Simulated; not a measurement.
Input

```yaml
crystal:
  lattice:
    - [0.0, 2.4342885952, 2.4342885952]
    - [2.4342885952, 0.0, 2.4342885952]
    - [2.4342885952, 2.4342885952, 0.0]
  atoms:
    - { symbol: Fe, position: [1.0, 0.0, 0.0], spin: 2.741 }
    - { symbol: Fe, position: [0.5, 0.5, 0.5], spin: -2.741 }
hamiltonian:
  xc: r2scan
  pseudopotentials:
    kind: paw
    paw:
      Fe: "pseudopotentials/Fe.paw"
basis:
  ecutwfc: 500
  fft_grid_basis: typed
kpoints:
  mp_grid: { grid: [13, 13, 13], shift: [0, 0, 0] }
magnetization:
  spin_polarized: true
scf:
  occupations: { method: fermi_dirac, width: 0.05 }
  lower_state_search: "off"
output:
  stress: true
  write_density: true
  write_potential: true
  elf: true
  volumetric_format: npy
```

and its output:

```
Engine: dft, x86_64-unknown-linux-gnu
Pseudopotentials: kind: paw
Pseudopotential: Fe, paw, valence charge 16, recommended cutoff 500 eV (meta_gga) 
Functional definition: r2SCAN
  parameter k0 = 0.174
  parameter k1 = 0.065
  parameter a1 = 4.9479
  exchange = r2scan_x(k0 = k0, k1 = k1, a1 = a1)
  correlation = r2scan_c
Crystal: 2 atoms, lattice volume = 28.850 Å³
Basis set: ecut = 500 eV, 725 PW (Γ), exchange–correlation on 108×108×108 points (64 copies of the dense FFT grid, shifted against one another)
Bands: 23, of which v1, the nominal top of the filled ones, is band 16 counted from 1 (15 counted from 0)
Symmetry: 48 space group operations
Space group: Fm-3m (ITA 225), of the structure as read, at distance tolerance 3.1e-5 Å
Magnetic group: BNS 225.121 (UNI 1623), of the structure as read, at distance tolerance 3.1e-5 Å
k-points: 84 of 2197
Non-local potential: Fe, projectors of the file, l = 0: 3, l = 1: 2, l = 2: 3, l = 3: 1
PAW form: soft (Blöchl's): semilocal exchange-correlation on the pseudo side does not see the compensation charge
PAW frozen core: Fe, regenerated for the run's functional (the file was generated under x = pbe(κ = 0.804, μ = 0.2195149727645171), c = pbe(β = 0.06672455060314922))
PAW one-centre angular grid: Fe, 590 points (default); XC on 160 Gauss nodes
Initial density: superposition of atomic densities (chi_scale 0.1, normalization cell)
Starting moments: Σ|m| = 5.482 μB on 2 of 2 sites
Starting magnetic order: antiferromagnet; a translation exchanges its spin sublattices: spin-degenerate at every k-point
Initial wavefunctions: pseudopotential atomic-orbital guess
Functional: x = r2scan, c = r2scan; τ floored in thin density (d = 2e-4 eV/Å³)
the translation (0.5, 0.5, 0.5) carries every atom to within crystal.symmetry.tolerance of an atom of its element with the starting moment reversed, but both spin channels are solved: the dense FFT box has an odd point count along it
iter 1 solved again at ethr=3.13e-4 eV; its pass at ethr=3.10e-3 eV (dr2=1.00e-1 eV) is discarded
SCF iter   1: F=-8968.952221 eV  HF=-8968.270719 eV  |F-HF|=6.82e-1  |Δ(HF+E_count)|=         —  Δρ=3.14e-2 (↑3.14e-2 ↓3.14e-2)  dr2=1.00e-1  dr2_τ=2.50e-2  dr2_m=1.80e-1  M=-0.000 μB ∫|m|=5.457 μB  β_m=1.00  ethr=3.13e-4  ⟨swp⟩=1.0  Hψ=21668  notcnv=0
spin=Collinear: Kerker preconditioning applied to the charge; magnetization (m = ρ↑ − ρ↓) channel mixes plain (no charge-response kernel on spin).
...
SCF iter  13: F=-8969.535175 eV  HF=-8969.535087 eV  |F-HF|=8.87e-5  |Δ(HF+E_count)|=   9.21e-6  Δρ=1.98e-4 (↑1.97e-4 ↓1.98e-4)  dr2=5.79e-6  dr2_τ=4.39e-7  dr2_m=7.58e-6  M=-0.000 μB ∫|m|=5.809 μB  β_m=0.30  ethr=1.35e-7  ⟨swp⟩=2.0  Hψ=6504  notcnv=0  defer=27  κ⁻¹=2.8e-3(r=4)
SCF iter  14: F=-8969.535182 eV  HF=-8969.535180 eV  |F-HF|=2.22e-6  |Δ(HF+E_count)|=   9.32e-5  Δρ=8.34e-5 (↑8.34e-5 ↓7.71e-5)  dr2=1.03e-6  dr2_τ=4.89e-8  dr2_m=1.30e-6  M=0.000 μB ∫|m|=5.809 μB  β_m=0.30  ethr=1.81e-8  ⟨swp⟩=2.0  Hψ=6568  notcnv=0  defer=27  κ⁻¹=2.5e-4(r=5)
SCF iter  15: F=-8969.535182 eV  HF=-8969.535182 eV  |F-HF|=8.49e-7  |Δ(HF+E_count)|=   1.74e-6  Δρ=5.06e-5 (↑4.15e-5 ↓5.06e-5)  dr2=4.18e-7  dr2_τ=1.12e-8  dr2_m=3.84e-7  M=-0.000 μB ∫|m|=5.808 μB  β_m=0.30  ethr=3.23e-9  ⟨swp⟩=2.2  Hψ=5507  notcnv=0  defer=27  κ⁻¹=2.3e-4(r=6)
SCF iter  16: F=-8969.535182 eV  HF=-8969.535182 eV  |F-HF|=8.12e-9  |Δ(HF+E_count)|=   9.25e-7  Δρ=1.36e-5 (↑1.33e-5 ↓1.36e-5)  dr2=9.33e-8  dr2_τ=1.62e-9  dr2_m=7.59e-9  M=0.000 μB ∫|m|=5.808 μB  β_m=0.36  ethr=3.13e-10  ⟨swp⟩=7.4  Hψ=25494  notcnv=0  κ⁻¹=5.8e-5(r=7)
SCF iter  17: F=-8969.535182 eV  HF=-8969.535182 eV  |F-HF|=2.20e-8  |Δ(HF+E_count)|=   1.12e-8  Δρ=8.01e-6 (↑7.85e-6 ↓8.01e-6)  dr2=3.29e-8  dr2_τ=1.02e-9  dr2_m=2.33e-9  M=-0.000 μB ∫|m|=5.808 μB  ethr=2.91e-10  ⟨swp⟩=7.1  Hψ=19701  notcnv=0
SCF 1 converged in 17 iterations: F = -8969.535182 eV  dr2 = 3.29e-8
this state was not tested for a lower state beside it, because the mixer in use, unlike msr1, does not test its closes by its own steps (another_mixer; see scf.mixing.algorithm and scf.lower_state_search)
SCF converged after 17 iterations
Magnetization: -0.0000 μB (16.0000 up, 16.0000 down)
Absolute magnetization: 5.8081 μB (∫|ρ↑−ρ↓|, with the PAW one-centre terms)
Spin contamination: 2.6371 ħ² per cell (⟨S²⟩ above its minimum at these occupations)
Per-site moments (μB) at R_I (Å): [(2.739604698360684, 1.00414404552), (-2.7396099998261203, 1.00414404552)]
Free energy (F): -8969.535182 eV
Harris-Foulkes:  -8969.535182 eV  (|F-HF|=2.20e-8)
Internal energy: -8969.519819 eV  (E = F + TS)
E sigma→0 (E₀):  -8969.527501 eV
Entropy (-TS):   -0.015363 eV (-7.682 meV/atom)
Fermi energy:    14.516705 eV
--- Per-component energies (eV) ---
  E_band       = -615.549659
  E_kinetic    = 692.630940
  E_local      = -4860.044087  (includes V_loc(G=0)·N_el)
  E_nonlocal   = 451.398322
  E_hartree    = 2028.044231
  E_xc         = -223.077922
  E_vxc        = -331.461230  (∫ρ·V_xc dr)
  E_paw        = -2761.296395  (= ΣΔE_a)
  E_vpaw       = -648.364614  (= ΣTr[D̂ρ^β])
  E_aug_tail   = 0.000569  (compensation charges beyond the density's cutoff)
  E_vtau       = 24.195897  (kinetic-family band-sum trace: ∫τ·v_τ [+ j·A + Jᵃ·Aᵃ] dr)
  E_ewald      = -4296.596526
  E_core_change = -0.578950  (= ΣΔE_core)
  E_smearing   = -0.015363  (= −TS)
  E_closure    = 0.000000  (closes the sum)
  Σ components = -8969.535182   (vs F -8969.535182, Δ=0.00e0)
--- Stress (GPa, compression-positive) ---
       -0.064382       0.000000       0.000000
        0.000000      -0.064382       0.000000
        0.000000       0.000000      -0.064382
  P = ⅓ Tr σ = -0.0644 GPa (-0.644 kbar)
--- Band table (eV; the first three rows and the last of 168) ---
  k-point 0 ↑: bands = ["-78.3057", "-74.1453", "-42.9992", "-42.9992", "-42.9992", "-38.9060", "-38.9060", "-38.9060", "6.0867", "10.2233", "10.2233", "10.2233", "10.3305", "10.3305", "15.3967", "15.3967", "15.7540", "15.7540", "15.7540", "25.3784", "25.3784", "25.3784", "26.5374"]
  k-point 1 ↑: bands = ["-78.3057", "-74.1453", "-42.9996", "-42.9991", "-42.9991", "-38.9072", "-38.9065", "-38.9065", "6.2157", "10.2129", "10.2578", "10.2578", "10.3698", "10.3698", "15.2931", "15.2931", "15.6924", "15.7415", "15.7415", "24.4252", "25.3850", "25.3850", "26.5328"]
  k-point 2 ↑: bands = ["-78.3054", "-74.1453", "-43.0008", "-42.9989", "-42.9989", "-38.9103", "-38.9077", "-38.9077", "6.5967", "10.1884", "10.3484", "10.3484", "10.4940", "10.4940", "14.9954", "14.9954", "15.5102", "15.7142", "15.7142", "22.4526", "25.4165", "25.4165", "26.7842"]
  k-point 83 ↓: bands = ["-78.3037", "-74.1449", "-43.0107", "-43.0099", "-43.0003", "-38.9173", "-38.9121", "-38.9113", "10.0039", "10.1588", "10.4943", "11.1604", "11.2539", "11.8776", "13.2988", "14.0871", "14.4798", "16.0128", "16.6456", "17.2199", "18.5309", "18.8533", "29.4046"]
```

Command:

```sh
dft run input.yaml --threads 1 --pin off --max-ram 3584MiB --backend cpu --events-out ev --progress --plain --runs-dir out
```

On 1 thread of Intel(R) Xeon(R) Platinum 8259CL CPU @ 2.50GHz (Skylake/Cascade Lake) (shared host) this took about 41 s of wall time and 40 s of CPU time.
